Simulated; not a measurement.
Relaxing TiI2

Level of theory: DFT PBE, scalar-relativistic, plane waves, PAW. Cutoff 420 eV, Γ-centred k mesh, Gaussian smearing, collinear spin, first started from parallel moments.

TiI2 was placed on the sites of a reported TbCd2 cell (P6/mmm, No. 191), with Ti in place of Tb, I in place of Cd, at a guessed volume.

```
Ti I
1.0
     5.37670    0.00000    0.00000
    -2.68835    4.65636    0.00000
     0.00000    0.00000    3.78178
Ti I
1 2
Direct
  0.00000 0.00000 0.00000
  0.33333 0.66667 0.50000
  0.66667 0.33333 0.50000
```

Cell and atoms relax at zero pressure; the relaxation can't lower the symmetry of the start.

Energies over the elements count from the elements' standard structures at the same level, with no empirical corrections.

Question: Which crystal results?

Answer: It keeps P6/mmm (No. 191). Conventional cell: a = 5.602 Å, c = 3.624 Å. Around Ti lie 2 Ti at 3.62 Å and 12 I at 3.71 Å; around I lie 3 I at 3.23 Å, 2 I at 3.62 Å and 6 Ti at 3.71 Å.

Space group P6/mmm (No. 191). a = 5.602 Å, b = 5.602 Å, c = 3.624 Å, α = 90.00°, β = 90.00°, γ = 120.00°
| atom | site | symmetry | x | y | z |
| --- | --- | --- | --- | --- | --- |
| Ti | 1a | 6/mmm | 0.0000 | 0.0000 | 0.0000 |
| I | 2d | -6m2 | 0.3333 | 0.6667 | 0.5000 |

Question: What are its volume, energy, gap and moment?

Answer: The volume per atom is 32.83 Å³. The density is 5.09 g/cm³ and the energy over the elements is 0.73 eV/atom. The gap on the 12×12×12 mesh is 0 eV (a metal). The net moment per atom is 0.70 μB and the largest site moment is 2.17 μB.

The final run used a 12×12×12 mesh on its 3-atom cell and 0.10 eV smearing. The k mesh leaves about 4 meV/atom of noise in metals. Spin–orbit coupling is left out. Symmetry constrained the relaxation, so the result can be a saddle point. The steps took roughly 5 core-minutes in all.

Hardware for the timed run behind this: one thread of Arm Neoverse V1. The host was shared, and the program was a development build.
